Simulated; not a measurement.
An input:

```yaml
crystal:
  lattice:
    - [2.7912412619, 0.0, 0.0]
    - [0.0, 2.7912412619, 0.0]
    - [0.0, 0.0, 2.7912412619]
  atoms:
    - { symbol: Nb, position: [0.0, 0.0, 0.0] }
hamiltonian:
  xc: pbe
  pseudopotentials:
    kind: paw
    paw:
      Nb: "pseudopotentials/Nb.paw"
basis:
  ecutwfc: 420
  fft_grid_basis: typed
kpoints:
  mp_grid: { grid: [13, 13, 13], shift: [0, 0, 0] }
magnetization:
  spin_polarized: false
scf:
  occupations: { method: fermi_dirac, width: 0.1 }
  lower_state_search: "off"
output:
  stress: true
  write_density: true
  write_potential: true
  elf: true
  volumetric_format: npy
```

Output

```
Engine: dft, x86_64-unknown-linux-gnu
Pseudopotentials: kind: paw
Pseudopotential: Nb, paw, valence charge 13, recommended cutoff 420 eV (normal) 
Functional definition: PBE
  parameter kappa = 0.804
  parameter beta = 0.06672455060314922
  exchange = pbe_x(kappa = kappa, mu = beta*pi^2/3)
  correlation = pbe_c(beta = beta)
Crystal: 1 atoms, lattice volume = 21.747 Å³
Basis set: ecut = 420 eV, 437 PW (Γ)
Bands: 11, of which v1, the nominal top of the filled ones, is band 7 counted from 1 (6 counted from 0)
Symmetry: 48 space group operations
Space group: Pm-3m (ITA 221), of the structure as read, at distance tolerance 2.8e-5 Å
k-points: 84 of 2197
Non-local potential: Nb, projectors of the file, l = 0: 3, l = 1: 2, l = 2: 2, l = 3: 1
PAW form: soft (Blöchl's): semilocal exchange-correlation on the pseudo side does not see the compensation charge
PAW one-centre angular grid: Nb, 590 points (default); XC on 64 Gauss nodes
Initial density: superposition of atomic densities (neutral atoms: chi_scale 0, normalization atom), corrected by the library's trained network
Initial wavefunctions: pseudopotential atomic-orbital guess
Functional: x = pbe(κ = 0.804, μ = 0.2195149727645171), c = pbe(β = 0.06672455060314922)
SCF iter   1: F=—  HF=-4551.275686 eV  |F-HF|=—  |Δ(HF+E_count)|=         —  Δρ=2.50e-3  dr2=7.93e-4  ethr=1.77e-3  ⟨swp⟩=5.0  Hψ=5394  notcnv=0
SCF iter   2: F=—  HF=-4551.275816 eV  |F-HF|=—  |Δ(HF+E_count)|=   1.30e-4  Δρ=1.56e-3  dr2=2.83e-4  ethr=6.10e-6  ⟨swp⟩=2.6  Hψ=1984  notcnv=0
SCF iter   3: F=—  HF=-4551.275954 eV  |F-HF|=—  |Δ(HF+E_count)|=   1.38e-4  Δρ=3.52e-4  dr2=2.43e-5  ethr=2.18e-6  ⟨swp⟩=2.1  Hψ=1059  notcnv=0
SCF iter   4: F=—  HF=-4551.275946 eV  |F-HF|=—  |Δ(HF+E_count)|=   7.39e-6  Δρ=1.01e-4  dr2=6.16e-7  ethr=1.87e-7  ⟨swp⟩=2.6  Hψ=1428  notcnv=0
iter 5 did not close the SCF: its close was put off for the readings that it lacked (scf_convergence_deferred on its scf_iter line)
SCF iter   5: F=-4551.275946 eV  HF=-4551.275946 eV  |F-HF|=1.49e-9  |Δ(HF+E_count)|=   3.41e-8  Δρ=1.80e-5  dr2=3.37e-8  ethr=4.74e-9  ⟨swp⟩=2.2  Hψ=1488  notcnv=0
SCF iter   6: F=-4551.275946 eV  HF=-4551.275946 eV  |F-HF|=8.20e-10  |Δ(HF+E_count)|=   2.22e-9  Δρ=3.97e-6  dr2=1.37e-9  ethr=2.60e-10  ⟨swp⟩=4.8  Hψ=4574  notcnv=0
SCF 1 converged in 6 iterations: F = -4551.275946 eV  dr2 = 1.37e-9
SCF converged after 6 iterations
Free energy (F): -4551.275946 eV
Harris-Foulkes:  -4551.275946 eV  (|F-HF|=8.20e-10)
Internal energy: -4551.237748 eV  (E = F + TS)
E sigma→0 (E₀):  -4551.256847 eV
Entropy (-TS):   -0.038198 eV (-38.198 meV/atom)
Fermi energy:    14.305405 eV
--- Per-component energies (eV) ---
  E_band       = -115.192157
  E_kinetic    = 392.170551
  E_local      = -850.549296  (includes V_loc(G=0)·N_el)
  E_nonlocal   = 121.262162
  E_hartree    = 270.392501
  E_xc         = -173.983051
  E_vxc        = -210.871395  (∫ρ·V_xc dr)
  E_paw        = -3073.683552  (= ΣΔE_a)
  E_vpaw       = -107.988644  (= ΣTr[D̂ρ^β])
  E_aug_tail   = 0.000007  (compensation charges beyond the density's cutoff)
  E_ewald      = -1236.847070
  E_smearing   = -0.038198  (= −TS)
  E_closure    = 0.000000  (closes the sum)
  Σ components = -4551.275946   (vs F -4551.275946, Δ=0.00e0)
--- Stress (GPa, compression-positive) ---
       -8.929420       0.000000       0.000000
        0.000000      -8.929420       0.000000
        0.000000       0.000000      -8.929420
  P = ⅓ Tr σ = -8.9294 GPa (-89.294 kbar)
--- Band table (eV; the first three rows and the last of 84) ---
  k-point 0: bands = ["-40.4201", "-15.8680", "-15.8680", "-15.8680", "8.9055", "11.7894", "11.7894", "18.9069", "18.9069", "18.9069", "28.1967"]
  k-point 1: bands = ["-40.4122", "-15.9381", "-15.8621", "-15.8621", "9.0617", "11.8305", "11.9537", "18.6778", "18.6778", "18.9231", "27.4102"]
  k-point 2: bands = ["-40.3904", "-16.1293", "-15.8456", "-15.8456", "9.4878", "11.9468", "12.4368", "18.1079", "18.1079", "18.9681", "25.8665"]
  k-point 83: bands = ["-40.0211", "-16.6948", "-16.6927", "-16.6927", "12.1265", "12.2137", "12.2137", "20.6423", "20.6423", "21.9471", "24.9592"]
```

Launched by

```sh
dft run input.yaml --threads 1 --pin off --max-ram 3584MiB --backend cpu --events-out ev --progress --plain --runs-dir out
```

On 1 thread of Intel(R) Xeon(R) Platinum 8259CL CPU @ 2.50GHz (Skylake/Cascade Lake) (shared host) this took about 2.2 s of wall time and 2.2 s of CPU time.
